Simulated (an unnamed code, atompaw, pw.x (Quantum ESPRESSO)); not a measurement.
## Pb: does the PAW (atompaw) potential hold in the solid?

* Element: Pb (Z = 82)
* Generator: atompaw 4.2.0.5
* Type: PAW
* Functional: PBEsol
* Relativity: scalar-relativistic
* Frozen core: [Xe] 4f14
* Valence charge: 14
* Reference configuration: 5d10 6s2 6p2
* Partial waves: 6s (bound): rc 2.85 bohr; 6s channel at 0.2 Ry: rc 2.15 bohr; 6p (bound): rc 2.85 bohr; 6p channel at 0.05 Ry: rc 2.85 bohr; 5d (bound): rc 1.25 bohr; 5d channel at -0.95 Ry: rc 1.25 bohr
* Local potential: bessel scheme, radius 1.95 bohr
* Core correction: smooth core density matched at 1.60 bohr
* Augmentation charge: sinc compensation charge, radius 2.70 bohr; PAW radius 2.85 bohr; waves and projectors: custom polynom gramschmidtortho

Atomic tests: cutoffs needed: 55 Ry and 100 Ry (the cutoffs (Ry, on a coarse ladder) from which the occupation-weighted sum of valence levels, in a spherical-Bessel basis at the reference potential, stays within 10 and 1 mRy of its value at 400 Ry); ghost test: no extra level below or beside the all-electron valence levels (s, p, d, f tested) (spherical-Bessel basis up to 400 Ry, 20 bohr box); lowest eigenvalue of the overlap operator: 0.13 (s channel).

Crystal test: fcc Pb in pw.x 7.5, no spin, 12³ k-points, Fermi–Dirac smearing 0.01 Ry, cutoffs 120/900 Ry. The reference is all-electron LAPW (unnamed code) with the same functional, mesh and smearing; V0 and B0 come from Birch–Murnaghan fits to the pressures at five volumes. Errors are pseudo minus all-electron; Δ is the rms difference of the E(V) curves that follow from these fits, minima aligned, over ±6 % about the mean V0. Mesh and smearing are coarse, so the numbers serve the comparison and aren't converged zero-temperature values; the lattice is a test structure that the element need not adopt.

All-electron: a0 = 4.942 Å (V0 = 30.17 Å³/atom), B0 = 46.5 GPa.

Question: How far does the potential miss the all-electron equation of state?

Answer: mean pressure error (GPa): +0.14; a0 (Å): 4.947; a0 error (%): +0.10; B0 error (%): +0.6; Δ (meV/atom): 0.9.

```csv
V (Å³/atom),P all-electron (GPa),P pseudo (GPa)
28.583,2.86,3.04
29.335,1.40,1.55
30.087,0.13,0.27
30.839,-0.97,-0.85
31.591,-1.92,-1.83
```

Question: At the middle volume, how do free energy and pressure move when the wave cutoff is lowered (ecutrho held at 900 Ry)?

Answer:

| cutoff (Ry) | shift of F (meV/atom) | shift of P (GPa) |
| --- | --- | --- |
| 54 | +136.5 | -1.46 |
| 72 | +88.9 | -1.36 |
| 96 | +4.8 | -0.32 |

Input at the middle volume:

```
&control
  calculation='scf', prefix='x', pseudo_dir='./', outdir='./tmp', tstress=.true., disk_io='low'
/
&system
  ibrav=0, nat=1, ntyp=1, ecutwfc=120, ecutrho=900, nbnd=15,
  occupations='smearing', smearing='fd', degauss=0.01
/
&electrons
  conv_thr=1e-09, mixing_beta=0.4, electron_maxstep=70
/
ATOMIC_SPECIES
Pb 1.0 Pb.UPF
CELL_PARAMETERS angstrom
  0.00000000 2.46859378 2.46859378
  2.46859378 0.00000000 2.46859378
  2.46859378 2.46859378 0.00000000
ATOMIC_POSITIONS crystal
Pb 0.0000 0.0000 0.0000
K_POINTS automatic
12 12 12 0 0 0
```

```bash
pw.x < Pb.scf.in > Pb.scf.out
```

Lines of the output:

```
Message from routine setup:
     using ibrav=0 with symmetry is DISCOURAGED, use correct ibrav instead
     lattice parameter (alat)  =       6.5973  a.u.
     unit-cell volume          =     203.0371 (a.u.)^3
     number of electrons       =        14.00
     number of Kohn-Sham states=           15
     kinetic-energy cutoff     =     120.0000  Ry
     charge density cutoff     =     900.0000  Ry
     scf convergence threshold =      1.0E-09
     Exchange-correlation= SLA PW PSX PSC
     number of k points=    72  Fermi-Dirac smearing, width (Ry)=  0.0100
     iteration #  1     ecut=   120.00 Ry     beta= 0.40
     total energy              =    -859.43369743 Ry
     estimated scf accuracy    <       0.00420980 Ry
     iteration #  2     ecut=   120.00 Ry     beta= 0.40
     total energy              =    -859.43426303 Ry
     estimated scf accuracy    <       0.00034336 Ry
     iteration #  3     ecut=   120.00 Ry     beta= 0.40
     total energy              =    -859.43437701 Ry
     estimated scf accuracy    <       0.00005921 Ry
     iteration #  4     ecut=   120.00 Ry     beta= 0.40
     total energy              =    -859.43438194 Ry
     estimated scf accuracy    <       0.00000045 Ry
     iteration #  5     ecut=   120.00 Ry     beta= 0.40
     total energy              =    -859.43438133 Ry
     estimated scf accuracy    <       0.00000037 Ry
     iteration #  6     ecut=   120.00 Ry     beta= 0.40
     total energy              =    -859.43438194 Ry
     estimated scf accuracy    <       0.00000072 Ry
     iteration #  7     ecut=   120.00 Ry     beta= 0.40
     total energy              =    -859.43438183 Ry
     estimated scf accuracy    <       0.00000019 Ry
     iteration #  8     ecut=   120.00 Ry     beta= 0.40
     total energy              =    -859.43438186 Ry
     estimated scf accuracy    <       0.00000001 Ry
     iteration #  9     ecut=   120.00 Ry     beta= 0.40
     total energy              =    -859.43438186 Ry
     estimated scf accuracy    <          3.1E-09 Ry
     iteration # 10     ecut=   120.00 Ry     beta= 0.40
     the Fermi energy is    11.1548 ev
!    total energy              =    -859.43438186 Ry
     estimated scf accuracy    <          6.5E-10 Ry
     smearing contrib. (-TS)   =      -0.00289178 Ry
     convergence has been achieved in  10 iterations
          total   stress  (Ry/bohr**3)                   (kbar)     P=        2.74
```

The run at the middle volume (72 k-points, 10 iterations) took about 3.1 min on one core of a shared host (Intel(R) Xeon(R) Platinum 8175M CPU @ 2.50GHz, 96 threads, 755 GiB, load 74).
